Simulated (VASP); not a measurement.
# Si4HO8 (a cell with a defect) in VASP: further runs

One crystal, Si4HO8 (a cell with a defect), is run at these levels: PBE+D3(BJ), r2SCAN; tasks: single point.

Everything below comes from runs of VASP 6.6.1. Logs are shortened: lines on timing, memory, paths and dates and some standing lists are left out, and cuts for length are marked.

**1. The crystal as given**

The cell holds a defect, 26 atoms: a = 7.400 Å, b = 7.400 Å, c = 7.400 Å, α = 90.00°, β = 90.00°, γ = 90.00°.

The cell was built by a generator and needn't be a form met in nature.

**2. Single point, PBE+D3(BJ)**

The input, INCAR:

```
ALGO = Fast
EDIFF = 1E-6
ENCUT = 450
GGA = PE
ISIF = 2
ISMEAR = 0
IVDW = 12
LASPH = T
LCHARG = T
LELF = T
LREAL = F
LVHAR = T
LWAVE = F
NELM = 80
PREC = Accurate
SIGMA = 0.02
```

The input, KPOINTS:

```
k-points
0
Gamma
  2 2 2
```

The input, POSCAR:

```
Si4HO8
1.0
    7.4000000000      0.0000000000      0.0000000000
    0.0000000000      7.4000000000      0.0000000000
    0.0000000000      0.0000000000      7.4000000000
Si O H
8 16 2
Direct
    0.0000000000      0.0000000000      0.0000000000
    0.0000000000      0.5000000000      0.5000000000
    0.5000000000      0.5000000000      0.0000000000
    0.5000000000      0.0000000000      0.5000000000
    0.7500000000      0.2500000000      0.7500000000
    0.2500000000      0.2500000000      0.2500000000
    0.2500000000      0.7500000000      0.7500000000
    0.7500000000      0.7500000000      0.2500000000
    0.1250000000      0.1250000000      0.1250000000
    0.8750000000      0.3750000000      0.6250000000
    0.3750000000      0.6250000000      0.8750000000
    0.6250000000      0.8750000000      0.3750000000
    0.3750000000      0.8750000000      0.6250000000
    0.8750000000      0.6250000000      0.3750000000
    0.6250000000      0.3750000000      0.8750000000
    0.1250000000      0.6250000000      0.6250000000
    0.8750000000      0.8750000000      0.1250000000
    0.3750000000      0.1250000000      0.3750000000
    0.3750000000      0.3750000000      0.1250000000
    0.8750000000      0.1250000000      0.8750000000
    0.6250000000      0.1250000000      0.6250000000
    0.1250000000      0.8750000000      0.8750000000
    0.1250000000      0.3750000000      0.3750000000
    0.6250000000      0.6250000000      0.1250000000
    0.4304054100      0.5000000000      0.5000000000
    0.5695945900      0.5000000000      0.5000000000
```

Potentials or basis: VASP PAW PBE potentials, release 64 (Si, O, H).

Started as:

```sh
cat potpaw_PBE.64/Si/POTCAR potpaw_PBE.64/O/POTCAR potpaw_PBE.64/H/POTCAR > POTCAR
mpirun -np 1 vasp_std > vasp.out
```

OUTCAR:

```text
EDIFF = 1E-6
   ENCUT = 450
   GGA = PE
   ISIF = 2
   ISMEAR = 0
   IVDW = 12
   LASPH = T
   LREAL = F
   NELM = 80
   PREC = Accurate
 IVDW          = 12

 ion  position               nearest neighbor table
   1  0.000  0.000  0.000-   9 1.60  17 1.60  20 1.60  22 1.60
   2  0.000  0.500  0.500-  10 1.60  14 1.60  16 1.60  23 1.60
   3  0.500  0.500  0.000-  11 1.60  15 1.60  19 1.60  24 1.60
   4  0.500  0.000  0.500-  12 1.60  13 1.60  18 1.60  21 1.60
   5  0.750  0.250  0.750-  10 1.60  15 1.60  20 1.60  21 1.60
   6  0.250  0.250  0.250-   9 1.60  18 1.60  19 1.60  23 1.60
   7  0.250  0.750  0.750-  11 1.60  13 1.60  16 1.60  22 1.60
   8  0.750  0.750  0.250-  12 1.60  14 1.60  17 1.60  24 1.60
   9  0.125  0.125  0.125-   1 1.60   6 1.60
  10  0.875  0.375  0.625-   2 1.60   5 1.60
  11  0.375  0.625  0.875-   3 1.60   7 1.60
  12  0.625  0.875  0.375-   4 1.60   8 1.60
  13  0.375  0.875  0.625-   4 1.60   7 1.60
  14  0.875  0.625  0.375-   2 1.60   8 1.60
[... 8 lines left out ...]
  23  0.125  0.375  0.375-   2 1.60   6 1.60
  24  0.625  0.625  0.125-   3 1.60   8 1.60
  25  0.430  0.500  0.500-
  26  0.570  0.500  0.500-

  LATTYP: Found a simple cubic cell.
 ALAT       =     7.4000000000

  Lattice vectors:

 A1 = (   7.4000000000,   0.0000000000,   0.0000000000)
 A2 = (   0.0000000000,   7.4000000000,   0.0000000000)
 A3 = (   0.0000000000,   0.0000000000,   7.4000000000)

Analysis of symmetry for initial positions (statically):
=====================================================================
 Subroutine PRICEL returns:
 Original cell was already a primitive cell.

 Routine SETGRP: Setting up the symmetry group for a
 simple cubic supercell.

 Subroutine GETGRP returns: Found  8 space group operations
 (whereof  8 operations were pure point group operations)
 out of a pool of 48 trial point group operations.

The static configuration has the point symmetry D_2d.

Analysis of symmetry for dynamics (positions and initial velocities):
=====================================================================
 Subroutine PRICEL returns:
 Original cell was already a primitive cell.

 Routine SETGRP: Setting up the symmetry group for a
 simple cubic supercell.

 Subroutine GETGRP returns: Found  8 space group operations
 (whereof  8 operations were pure point group operations)
 out of a pool of 48 trial point group operations.

[... 134 lines left out ...]
   NFREE  =      0    steps in history (QN), initial steepest desc. (CG)
   ISIF   =      2    stress and relaxation
   ISYM   =      2    0-nonsym 1-usesym 2-fastsym
   POTIM  = 0.5000    time-step for ionic-motion
   TEBEG  =    0.0;   TEEND  =   0.0 temperature during run
   PSTRESS=    0.0 pullay stress
   NELECT =     130.0000    total number of electrons
   NUPDOWN=      -1.0000    fix difference up-down
   EMIN   =  10.00;   EMAX   =-10.00  energy-range for DOS
   EFERMI =   0.00;   METHOD = LEGACY
   ISMEAR =     0;   SIGMA  =   0.02  broadening in eV -4-tet -1-fermi 0-gaus
   EFERMI_NEDOS =   21; number of points for ismear=-14 and -15
   IALGO  =     68    algorithm
   IMIX   =      4    mixing-type and parameters
     AMIX     =   0.40;   BMIX     =  1.00
     AMIX_MAG =   1.60;   BMIX_MAG =  1.00
  volume/ion in A,a.u.               =      15.59       105.18
  Fermi-wavevector in a.u.,A,eV,Ry     =   1.120704  2.117823 17.088609  1.255977
  Thomas-Fermi vector in A             =   2.257352
   LORBIT       =      0    0 simple, 1 ext, 2 COOP (PROOUT), +10 PAW based schemes
   GGA     = PE    functional components
   LHFCALC =     F    Hartree Fock is set to
   AEXX    =    0.0000 exact exchange contribution
   IVDW    =    12    specifies the selected vdW correction
   LEPSILON=     F    determine dielectric tensor
   LRPA    =     F    only Hartree local field effects (RPA)
 non-spin polarized calculation
 RMM-DIIS sequential band-by-band and
 Gauss-broadening in eV      SIGMA  =   0.02
  energy-cutoff  :      450.00
  volume of cell :      405.22
 maximum number of plane-waves:      8836
 NGX is ok and might be reduce to    54
   NGX = 25   NGY = 25   NGZ = 25

 number of electron     129.9999974 magnetization

 Free energy of the ion-electron system (eV)
  ---------------------------------------------------
  ext. energy  EPLUGINS =         0.00000000
  ---------------------------------------------------
  free energy    TOTEN  =      -195.46301860 eV

  energy without entropy =     -195.46301860  energy(sigma->0) =     -195.46301860

 E-fermi :  -0.6417     XC(G=0):  -7.6662

 val. band max:       -0.7303746417   @ k =   0.5000   0.5000   0.5000
 cond. band min:       4.9879791902   @ k =   0.0000   0.0000   0.0000
 fundamental gap:      5.7183538319
 Fermi energy:        -0.6417426706

 k-point     1 :       0.0000    0.0000    0.0000
  band No.  band energies     occupation
      1     -20.2242      2.00000
      2     -19.4116      2.00000
      3     -19.3641      2.00000
      4     -19.3628      2.00000
      5     -19.3628      2.00000
      6     -19.3460      2.00000
[... 469 lines left out ...]
     76       7.7847      0.00000
     77       8.1843      0.00000
 [bands above 77 left out]

------------------------ aborting loop because EDIFF is reached ----------------------------------------

 Edisp (eV)   -2.66967

 E8    (eV) :    -0.8638

  FORCE on cell =-STRESS in cart. coord.  units (eV):
  Direction    XX          YY          ZZ          XY          YZ          ZX
  --------------------------------------------------------------------------------------
  -------------------------------------------------------------------------------------
  Total       0.73215     5.40242     5.40242     0.00000     0.00000    -0.00000
  in kB       2.89478    21.36014    21.36014     0.00000     0.00000    -0.00000
  external pressure =       15.21 kB  Pullay stress =        0.00 kB

 VOLUME and BASIS-vectors are now :
 -----------------------------------------------------------------------------
  energy-cutoff  :      450.00
  volume of cell :      405.22
      direct lattice vectors                 reciprocal lattice vectors
     7.400000000  0.000000000  0.000000000     0.135135135  0.000000000  0.000000000
     0.000000000  7.400000000  0.000000000     0.000000000  0.135135135  0.000000000
     0.000000000  0.000000000  7.400000000     0.000000000  0.000000000  0.135135135

 POSITION                                       TOTAL-FORCE (eV/Angst)
 -----------------------------------------------------------------------------------
      0.00000      0.00000      0.00000         0.000000      0.000000     -0.000000
      0.00000      3.70000      3.70000         0.000000      0.000000     -0.000000
      3.70000      3.70000      0.00000         0.000000      0.000000     -0.000000
      3.70000      0.00000      3.70000         0.000000      0.000000     -0.000000
      5.55000      1.85000      5.55000        -0.141665     -0.060440      0.060440
      1.85000      1.85000      1.85000         0.141665     -0.060440     -0.060440
[... 18 lines left out ...]
      3.18500      3.70000      3.70000         4.416070      0.000000     -0.000000
      4.21500      3.70000      3.70000        -4.416070      0.000000     -0.000000
 -----------------------------------------------------------------------------------
    total drift:                               -0.000000     -0.000000      0.000000

  FREE ENERGIE OF THE ION-ELECTRON SYSTEM (eV)
  ---------------------------------------------------
  free  energy   TOTEN  =      -198.1326864478 eV

  energy  without entropy=     -198.1326864478  energy(sigma->0) =     -198.13268645
```

It took 2.9 min on 1 thread of AMD EPYC 9R45 (Zen 5), shared host; peak memory 0.42 GiB.

What came out:

```yaml
Free_energy: -198.1327 eV
Largest_force: 4.416 eV/Å
Band_gap_on_the_k_mesh: 5.72 eV, indirect (least direct gap 5.75 eV)
Dispersion_energy_per_atom: -0.103 eV
```

Forces on the atoms (eV/Å):
```
Si   0.000  0.000  0.000
Si   0.000  0.000  0.000
Si   0.000  0.000  0.000
Si   0.000  0.000  0.000
Si  -0.142 -0.060  0.060
Si   0.142 -0.060 -0.060
Si   0.142  0.060  0.060
Si  -0.142  0.060 -0.060
O   -0.014  0.009  0.009
O    0.050  0.043 -0.043
O   -0.048  0.021  0.040
O    0.048  0.040 -0.021
O   -0.048  0.040  0.021
O    0.050 -0.043  0.043
O    0.048 -0.021  0.040
O   -0.050 -0.043 -0.043
O    0.014 -0.009  0.009
O   -0.048 -0.040 -0.021
O   -0.048 -0.021 -0.040
O    0.014  0.009 -0.009
O    0.048 -0.040  0.021
O   -0.014 -0.009 -0.009
O   -0.050  0.043  0.043
O    0.048  0.021 -0.040
H    4.416  0.000  0.000
H   -4.416  0.000  0.000
```

Caveat: the k mesh is coarse (spacing up to 0.42 Å⁻¹), so the values aren't converged; the cutoff is under 1.25 times the usual one of these potentials, so pressure, stress and relaxed cells hold a basis-set (Pulay) error.

[end of part 1 of 3]
